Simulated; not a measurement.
**A trial form of In6As**

All numbers below come from an electronic-structure code, DFT PBE, scalar-relativistic, plane waves, PAW. Cutoff 420 eV, Gaussian smearing, Γ-centred meshes. Cell and atoms relax first on a coarse mesh, the cell is then made exact in the group found at 0.06 to 0.08 Å, and last on a converged mesh; the steps can't lower the symmetry of their start. No spin polarisation.

Recipe of this trial structure of In6As: species swapped into a database cell of MoCl6 (P-31m, No. 162), with As on the Mo sites and In on the Cl sites. The dimensions are guesses.

```xyz
7
Lattice="6.0246 0.0000 0.0000 -3.0123 5.2174 0.0000 0.0000 0.0000 5.5293" Properties=species:S:1:pos:R:3 pbc="T T T"
In    0.9146    1.5840    1.4724
In   -2.0977    3.6334    1.4724
In    4.1955    0.0000    1.4724
In   -0.9146    1.5840    4.0569
In    1.8291    0.0000    4.0569
In    2.0977    3.6334    4.0569
As    0.0000    0.0000    2.7646
```

Energies over the elements count from the elements' standard structures at the same level, with no fitted energy shifts.

Question: What does it relax into?

Answer: The symmetry stays P-31m (No. 162). The volume per atom grows by 13.8 %, from 24.8 to 28.3 Å³. The shortest distance goes from 2.24 Å (In–As) to 2.85 Å (In–As). Conventional cell: a = 6.308 Å, c = 5.739 Å. In has 1 As at 2.85 Å and 2 In at 3.14–3.28 Å; around As lie 6 In at 2.85 Å.

```
In As
1.0
     6.30841    0.00000    0.00000
    -3.15421    5.46325    0.00000
     0.00000    0.00000    5.73863
In As
6 1
Cartesian
  1.2175 2.1087 1.3978
  -1.9367 3.3545 1.3978
  3.8734 0.0000 1.3978
  -1.2175 2.1087 4.3408
  2.4350 0.0000 4.3408
  1.9367 3.3545 4.3408
  0.0000 0.0000 2.8693
```

Question: Give its energy and gap.

Answer:

| Property | Result |
| --- | --- |
| Energy over the elements | +0.04 eV/atom |
| Gap on the 6×6×6 mesh of the 7-atom cell | 0 eV (a metal) |

The separate elements lie lower, so it is unstable against them.

The last run used Gaussian smearing of 0.10 eV. For metals, differences of a few meV/atom aren't resolved. The cell is a metal run without spin; a magnetic state may lie lower. The reference form of As is held partly by dispersion forces, which this level lacks. Symmetry constrained the relaxation, so the result can be a saddle point. Another cell of the same search, in R-3, lies 24 meV/atom lower, so this cell isn't the stable form at this level.

Time and hardware: 3 of the runs behind this (PBE cell relaxation; inputs of 7 atoms) took 53 s to 4 min of wall time each, on one thread of Intel Xeon at 2.7 GHz. Launch command: `dft run input.yaml --threads 1 --pin off --max-ram 2560MiB --backend cpu --events-out ev --progress --plain --runs-dir out`. The hosts were shared with other jobs. The program was a development build.
